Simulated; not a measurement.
Two states of CrAuS$_{2}$

```yaml
crystal:
  lattice:
    - [1.73039, 3.04984, -0.02846]
    - [-1.74216, 3.05663, 0.01348]
    - [-1.82440, 1.00336, 7.15037]
  atoms:
    - { symbol: Au, position: [0.90276, 0.30050, 0.48909] }
    - { symbol: Cr, position: [0.40203, 0.39340, 0.01258] }
    - { symbol: S, position: [0.93264, 0.05736, 0.83864] }
    - { symbol: S, position: [0.58273, 0.62153, 0.18011] }
```

The numbers come from plane-wave PAW DFT: r2SCAN, 500 eV, 6×6×3 (shifted by 0.5, 0, 0.5 steps) k points, fermi-dirac occupations (width 0.1 eV). Nothing was relaxed.

State A: Cr2 up (collinear spin). State B: no moments (no spin polarisation).

Q: Compare the two self-consistent states.

A: State A is lower by 201.9 meV an atom at zero smearing; in free energy at this smearing B lies +192.0 meV an atom from A.

```
state  free energy (meV/atom)  largest moment in a small sphere (μB)  net moment (μB/cell)  gap on mesh (eV)  pressure (GPa)  largest force (eV/Å)
    A                     0.0                                   2.13                  2.89             metal            13.8                  8.05
    B                   192.0                                   0.00                  0.00             metal             6.4                  6.38
```

Origin: a strained cell with displaced atoms, so it need not be a known compound. Caveats: semilocal functionals often miss the gap of such magnets; the k mesh is coarse if the cell is a metal; atoms or cell far from equilibrium; odd electron count without spin polarisation, so a magnetic state may lie lower.

Run times: of two timed runs behind this (inputs of 4 atoms), the shorter needed 94 s of wall time and the longer 2.5 min, on one thread (processor not recorded). The program was a development build.
